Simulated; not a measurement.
Level of theory: DFT PBE, scalar-relativistic, plane waves, PAW. Settings: cutoff 420 eV, Γ-centred meshes spaced at most about 0.3 Å⁻¹, and about 0.25 Å⁻¹ or finer for metals (2π included), Gaussian smearing. No spin polarisation.

Temperature and zero-point effects are left out.

Two relaxed structures of GaSe3:

A.

```cif
data_structure
_symmetry_space_group_name_H-M 'P6_3/mmc'
_symmetry_Int_Tables_number 194
_cell_length_a 7.5628
_cell_length_b 7.5628
_cell_length_c 3.5819
_cell_angle_alpha 90.000
_cell_angle_beta 90.000
_cell_angle_gamma 120.000
_cell_volume 177.42
loop_
_atom_site_label
_atom_site_type_symbol
_atom_site_symmetry_multiplicity
_atom_site_Wyckoff_symbol
_atom_site_fract_x
_atom_site_fract_y
_atom_site_fract_z
_atom_site_occupancy
Ga1 Ga 2 d 0.66667 0.33333 0.25000 1
Se1 Se 6 h 0.36472 0.18236 0.75000 1
```

B.

```cif
data_structure
_symmetry_space_group_name_H-M 'Im-3m'
_symmetry_Int_Tables_number 229
_cell_length_a 5.6097
_cell_length_b 5.6097
_cell_length_c 5.6097
_cell_angle_alpha 90.000
_cell_angle_beta 90.000
_cell_angle_gamma 90.000
_cell_volume 176.53
loop_
_atom_site_label
_atom_site_type_symbol
_atom_site_symmetry_multiplicity
_atom_site_Wyckoff_symbol
_atom_site_fract_x
_atom_site_fract_y
_atom_site_fract_z
_atom_site_occupancy
Ga1 Ga 2 a 0.00000 0.00000 0.00000 1
Se1 Se 6 b 0.50000 0.00000 0.00000 1
```

Task: Which would you expect to be lower, and how large is the difference?

Result: B is lower, by 153 meV/atom. A has space group P6_3/mmc (No. 194), 22.2 Å³/atom and no gap on its mesh; B has space group Im-3m (No. 229), 22.1 Å³/atom and no gap. Counting Se atoms around Ga (those within 1.25 times the shortest such distance or 1.15 times the sum of covalent radii, 1.27 where that leaves under three), A and B both have Ga 6. Both come from invented guesses.

In Im-3m an odd number of electrons in the primitive cell allows no gap without spin; a larger cell or a magnetic state could open one. Cells relaxed within their symmetry can be saddle points.
